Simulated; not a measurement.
Computed with an electronic-structure code, DFT PBE, scalar-relativistic, plane waves, PAW. All cells share a 420 eV cutoff and Γ-centred k meshes spaced about 0.3 Å⁻¹ or finer (0.25 for metals, 2π included). No spin polarisation.

This relaxed B2Ru3 cell comes from a structure search over trial cells.

```yaml
crystal:
  lattice:
    - [2.84497, 0.00000, 0.00000]
    - [-1.42248, 2.46382, 0.00000]
    - [0.00000, 0.00000, 15.62274]
  atoms:
    - { symbol: B, position: [0.33333, 0.66667, 0.15677] }
    - { symbol: B, position: [0.66667, 0.33333, 0.65677] }
    - { symbol: B, position: [0.33333, 0.66667, 0.34323] }
    - { symbol: B, position: [0.66667, 0.33333, 0.84323] }
    - { symbol: Ru, position: [0.33333, 0.66667, 0.93144] }
    - { symbol: Ru, position: [0.66667, 0.33333, 0.43144] }
    - { symbol: Ru, position: [0.33333, 0.66667, 0.56856] }
    - { symbol: Ru, position: [0.66667, 0.33333, 0.06856] }
    - { symbol: Ru, position: [0.33333, 0.66667, 0.75000] }
    - { symbol: Ru, position: [0.66667, 0.33333, 0.25000] }
```

Question: Is it a true minimum?

Answer: As far as tested, yes. The phonons on a 3×3×1 q mesh of the computed 10-atom cell show no imaginary mode. (Phonon run: 12×12×2 k mesh, Gaussian smearing of 0.10 eV.) After random moves of the atoms it relaxes back. The optical modes at Γ run from 84 to 694 cm⁻¹. B has 6 Ru at 2.14–2.20 Å; around Ru on a site of symmetry 3m lie 3 B at 2.14 Å; Ru on a site of symmetry -6m2 is surrounded by 6 B at 2.20 Å. The phonon run warned that its eigensolver hadn't fully converged.

Phonons of metals hang on the k mesh and the smearing.

Wall-clock times, where recorded: PBE cell relaxation (10 atoms), 84 s on one thread; PBE phonon run, 15 min on 3 threads. They ran on Intel Xeon Platinum 8259CL (Skylake/Cascade Lake). Launch command of the longer: `dft run input.yaml --threads 3 --pin off --max-ram 7680MiB --backend cpu --events-out ev --progress --plain --runs-dir out`. The times give a sense of scale, and aren't a controlled comparison. The hosts were shared, and the program was a development build.
